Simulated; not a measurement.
Input

```yaml
crystal:
  lattice:
    - [14.0, 0.0, 0.0]
    - [0.0, 14.4, 0.0]
    - [0.0, 0.0, 14.8]
  atoms:
    - { symbol: Pd, position: [0.5, 0.5, 0.5], spin: 2.0 }
  symmetry: { detect: false, time_reversal: true }
hamiltonian:
  xc: r2scan
  pseudopotentials:
    kind: paw
    paw:
      Pd: "pseudopotentials/Pd.paw"
basis:
  ecutwfc: 500
  fft_grid_basis: typed
kpoints:
  mp_grid: { grid: [1, 1, 1], shift: [0, 0, 0] }
magnetization:
  spin_polarized: true
scf:
  occupations: { method: fermi_dirac, width: 0.01 }
```

Output

```
Engine: dft, aarch64-unknown-linux-gnu
Pseudopotentials: kind: paw
Pseudopotential: Pd, paw, valence charge 18, recommended cutoff 500 eV (meta_gga) 
Functional definition: r2SCAN
  parameter k0 = 0.174
  parameter k1 = 0.065
  parameter a1 = 4.9479
  exchange = r2scan_x(k0 = k0, k1 = k1, a1 = a1)
  correlation = r2scan_c
Crystal: 1 atoms, lattice volume = 2983.680 Å³
Basis set: ecut = 500 eV, 75747 PW (Γ), exchange–correlation on 432×432×432 points (64 copies of the dense FFT grid, shifted against one another)
Bands: 14, of which v1, the nominal top of the filled ones, is band 9 counted from 1 (8 counted from 0)
Symmetry: 1 space group operations
k-points: 1
Non-local potential: Pd, projectors of the file, l = 0: 2, l = 1: 2, l = 2: 2, l = 3: 1
PAW form: soft (Blöchl's): semilocal exchange-correlation on the pseudo side does not see the compensation charge
PAW frozen core: Pd, regenerated for the run's functional (the file was generated under x = pbe(κ = 0.804, μ = 0.2195149727645171), c = pbe(β = 0.06672455060314922))
PAW one-centre angular grid: Pd, 590 points (default); XC on 160 Gauss nodes
Initial density: superposition of atomic densities (neutral atoms: chi_scale 0, normalization atom)
Starting moments: Σ|m| = 2 μB on 1 of 1 site
Initial wavefunctions: pseudopotential atomic-orbital guess
Functional: x = r2scan, c = r2scan; τ floored in thin density (d = 2e-4 eV/Å³)
iter 1 solved again at ethr=2.65e-4 eV; its pass at ethr=3.10e-3 eV (dr2=4.77e-2 eV) is discarded
SCF iter   1: F=—  HF=-6980.827309 eV  |F-HF|=—  |Δ(HF+E_count)|=         —  Δρ=9.63e-3 (↑8.80e-3 ↓9.63e-3)  dr2=4.91e-2  dr2_τ=1.19e-1  dr2_m=2.32e0  M=0.000 μB ∫|m|=0.309 μB  β_m=0.30  ethr=2.65e-4  ⟨swp⟩=1.0  Hψ=236  notcnv=0
spin=Collinear: Resta preconditioning applied to the charge; magnetization (m = ρ↑ − ρ↓) channel mixes plain (no charge-response kernel on spin).
SCF iter   2: F=—  HF=-6981.148983 eV  |F-HF|=—  |Δ(HF+E_count)|=   3.22e-1  Δρ=6.74e-3 (↑6.68e-3 ↓6.74e-3)  dr2=5.98e-3  dr2_τ=1.27e-2  dr2_m=1.23e0  M=0.000 μB ∫|m|=0.235 μB  β_m=0.30  ethr=2.65e-4  ⟨swp⟩=3.5  Hψ=52  notcnv=0  κ⁻¹=1.0e0(r=1)
SCF iter   3: F=—  HF=-6981.393037 eV  |F-HF|=—  |Δ(HF+E_count)|=   2.44e-1  Δρ=4.88e-3 (↑4.88e-3 ↓4.86e-3)  dr2=1.68e-3  dr2_τ=6.85e-3  dr2_m=6.48e-1  M=0.000 μB ∫|m|=0.184 μB  β_m=0.30  ethr=3.32e-5  ⟨swp⟩=3.5  Hψ=58  notcnv=0  κ⁻¹=1.8e-2(r=2)
SCF iter   4: F=—  HF=-6981.516723 eV  |F-HF|=—  |Δ(HF+E_count)|=   1.24e-1  Δρ=3.56e-3 (↑3.56e-3 ↓3.52e-3)  dr2=1.07e-4  dr2_τ=3.76e-3  dr2_m=3.43e-1  M=0.000 μB ∫|m|=0.144 μB  β_m=0.30  ethr=9.33e-6  ⟨swp⟩=4.0  Hψ=64  notcnv=0  κ⁻¹=2.6e-5(r=3)
SCF iter   5: F=—  HF=-6981.580072 eV  |F-HF|=—  |Δ(HF+E_count)|=   6.33e-2  Δρ=2.60e-3 (↑2.58e-3 ↓2.60e-3)  dr2=2.92e-5  dr2_τ=2.09e-3  dr2_m=1.83e-1  M=0.000 μB ∫|m|=0.111 μB  β_m=0.30  ethr=5.94e-7  ⟨swp⟩=3.0  Hψ=70  notcnv=0  κ⁻¹=5.5e-6(r=4)
...
SCF iter  25: F=—  HF=-6981.650526 eV  |F-HF|=—  |Δ(HF+E_count)|=   1.90e-6  Δρ=3.13e-6 (↑3.13e-6 ↓3.07e-6)  dr2=2.95e-8  dr2_τ=2.23e-8  dr2_m=2.57e-7  M=0.000 μB ∫|m|=0.014 μB  β_m=0.30  ethr=1.00e-12  ⟨swp⟩=5.0  Hψ=98  notcnv=0  κ⁻¹=3.6e-1(r=3)
SCF iter  26: F=—  HF=-6981.650530 eV  |F-HF|=—  |Δ(HF+E_count)|=   4.23e-6  Δρ=3.66e-6 (↑3.66e-6 ↓3.62e-6)  dr2=1.41e-8  dr2_τ=2.51e-8  dr2_m=3.59e-7  M=0.000 μB ∫|m|=0.018 μB  β_m=0.30  ethr=1.00e-12  ⟨swp⟩=5.0  Hψ=98  notcnv=0  κ⁻¹=2.4e-1(r=4)
SCF iter  27: F=-6981.650544 eV  HF=-6981.650541 eV  |F-HF|=2.29e-6  |Δ(HF+E_count)|=   1.14e-5  Δρ=5.27e-6 (↑5.27e-6 ↓5.25e-6)  dr2=8.66e-8  dr2_τ=4.82e-8  dr2_m=7.38e-7  M=0.000 μB ∫|m|=0.024 μB  β_m=1.20  ethr=1.00e-12  ⟨swp⟩=6.0  Hψ=108  notcnv=0  κ⁻¹=1.2e-1(r=5)
SCF iter  28: F=-6981.650574 eV  HF=-6981.650573 eV  |F-HF|=1.48e-6  |Δ(HF+E_count)|=   3.16e-5  Δρ=1.32e-5 (↑1.32e-5 ↓8.63e-6)  dr2=7.34e-6  dr2_τ=9.42e-7  dr2_m=2.08e-6  M=0.000 μB ∫|m|=0.037 μB  β_m=1.20  ethr=1.00e-12  ⟨swp⟩=6.0  Hψ=110  notcnv=0  κ⁻¹=8.8e-5(r=6)
SCF iter  29: F=-6981.650690 eV  HF=-6981.650679 eV  |F-HF|=1.03e-5  |Δ(HF+E_count)|=   1.06e-4  Δρ=1.51e-5 (↑1.51e-5 ↓1.50e-5)  dr2=7.29e-6  dr2_τ=2.25e-7  dr2_m=4.53e-6  M=0.000 μB ∫|m|=0.063 μB  β_m=1.20  ethr=1.00e-12  ⟨swp⟩=6.0  Hψ=120  notcnv=0  κ⁻¹=8.3e-5(r=7)
SCF iter  30: F=-6981.650999 eV  HF=-6981.651035 eV  |F-HF|=3.67e-5  |Δ(HF+E_count)|=   3.56e-4  Δρ=4.26e-5 (↑4.26e-5 ↓3.71e-5)  dr2=1.17e-4  dr2_τ=2.08e-6  dr2_m=1.48e-5  M=0.000 μB ∫|m|=0.113 μB  β_m=1.20  ethr=1.00e-12  ⟨swp⟩=6.0  Hψ=123  notcnv=0  κ⁻¹=2.7e-5(r=7)
SCF iter  31: F=-6981.651655 eV  HF=-6981.652271 eV  |F-HF|=6.16e-4  |Δ(HF+E_count)|=   1.24e-3  Δρ=1.10e-4 (↑1.10e-4 ↓1.04e-4)  dr2=1.05e-3  dr2_τ=1.13e-5  dr2_m=4.06e-5  M=0.000 μB ∫|m|=0.211 μB  β_m=1.20  ethr=1.00e-12  ⟨swp⟩=7.0  Hψ=146  notcnv=0  κ⁻¹=1.2e-4(r=7)
SCF iter  32: F=-6981.649829 eV  HF=-6981.654768 eV  |F-HF|=4.94e-3  |Δ(HF+E_count)|=   2.50e-3  Δρ=2.75e-4 (↑2.75e-4 ↓2.58e-4)  dr2=7.17e-3  dr2_τ=7.69e-5  dr2_m=7.47e-5  M=0.000 μB ∫|m|=0.337 μB  β_m=1.20  ethr=1.00e-12  ⟨swp⟩=7.0  Hψ=149  notcnv=0  κ⁻¹=8.6e-5(r=7)
SCF iter  33: F=-6981.634037 eV  HF=-6981.656167 eV  |F-HF|=2.21e-2  |Δ(HF+E_count)|=   1.40e-3  Δρ=5.95e-4 (↑5.57e-4 ↓5.95e-4)  dr2=3.17e-2  dr2_τ=3.04e-4  dr2_m=9.73e-5  M=0.000 μB ∫|m|=0.530 μB  β_m=0.30  ethr=1.00e-12  ⟨swp⟩=7.0  Hψ=157  notcnv=0
Mixer restart at iter 33: flushing history
SCF iter  34: F=-6981.650239 eV  HF=-6981.650196 eV  |F-HF|=4.28e-5  |Δ(HF+E_count)|=   5.97e-3  Δρ=2.64e-4 (↑2.64e-4 ↓2.61e-4)  dr2=2.28e-3  dr2_τ=1.67e-4  dr2_m=2.31e-4  M=0.000 μB ∫|m|=0.489 μB  β_m=0.30  ethr=1.00e-12  ⟨swp⟩=7.0  Hψ=147  notcnv=0  κ⁻¹=1.0e0(r=1)
SCF iter  35: F=-6981.650804 eV  HF=-6981.650297 eV  |F-HF|=5.07e-4  |Δ(HF+E_count)|=   1.01e-4  Δρ=1.69e-4 (↑1.69e-4 ↓1.69e-4)  dr2=7.77e-4  dr2_τ=1.44e-5  dr2_m=1.71e-4  M=0.000 μB ∫|m|=0.483 μB  β_m=0.30  ethr=1.00e-12  ⟨swp⟩=6.0  Hψ=124  notcnv=0  defer=2  κ⁻¹=1.8e-2(r=2)
SCF iter  36: F=-6981.651597 eV  HF=-6981.651022 eV  |F-HF|=5.75e-4  |Δ(HF+E_count)|=   7.24e-4  Δρ=8.08e-5 (↑8.03e-5 ↓8.08e-5)  dr2=5.67e-5  dr2_τ=4.53e-6  dr2_m=1.57e-4  M=0.000 μB ∫|m|=0.463 μB  β_m=0.30  ethr=1.00e-12  ⟨swp⟩=6.0  Hψ=112  notcnv=0  defer=2  κ⁻¹=2.2e-3(r=3)
SCF iter  37: F=-6981.651877 eV  HF=-6981.651412 eV  |F-HF|=4.65e-4  |Δ(HF+E_count)|=   3.90e-4  Δρ=7.23e-5 (↑7.11e-5 ↓7.23e-5)  dr2=3.16e-5  dr2_τ=3.48e-6  dr2_m=1.33e-4  M=0.000 μB ∫|m|=0.454 μB  ethr=1.00e-12  ⟨swp⟩=1.0  Hψ=137  notcnv=0
Mixer restart at iter 37: flushing history
iteration 37: the SCF's residuals had fallen too slowly under its mixing. It goes on by minimising its free energy, and can end on another state than longer mixing would; under `scf.algorithm: density_mixing` no SCF does so, but by `scf.convergence.dm_fallback`
SCF iter  38: F=—  HF=-6981.652931 eV  |F-HF|=—  |Δ(HF+E_count)|=   1.52e-3  Δρ=1.08e-4 (↑1.08e-4 ↓1.07e-4)  dr2=1.39e-3  dr2_τ=2.06e-5  dr2_m=3.54e-5  M=0.000 μB ∫|m|=0.425 μB  ethr=1.00e-12  ⟨swp⟩=7.5  Hψ=323  notcnv=0
SCF iter  39: F=—  HF=-6981.653137 eV  |F-HF|=—  |Δ(HF+E_count)|=   2.06e-4  Δρ=4.84e-5 (↑4.84e-5 ↓4.77e-5)  dr2=1.29e-4  dr2_τ=2.43e-6  dr2_m=2.19e-5  M=0.000 μB ∫|m|=0.382 μB  ethr=1.00e-12  ⟨swp⟩=6.5  Hψ=211  notcnv=0
SCF iter  40: F=—  HF=-6981.653258 eV  |F-HF|=—  |Δ(HF+E_count)|=   1.21e-4  Δρ=9.05e-6 (↑8.29e-6 ↓9.05e-6)  dr2=5.34e-6  dr2_τ=1.15e-7  dr2_m=4.80e-7  M=0.000 μB ∫|m|=0.354 μB  ethr=1.00e-12  ⟨swp⟩=6.0  Hψ=194  notcnv=0
```

The run was cut off at its time limit.

Timing: the run behind this was stopped at its time limit after 21 min of wall time on 2 threads (processor not recorded). The program was a development build.
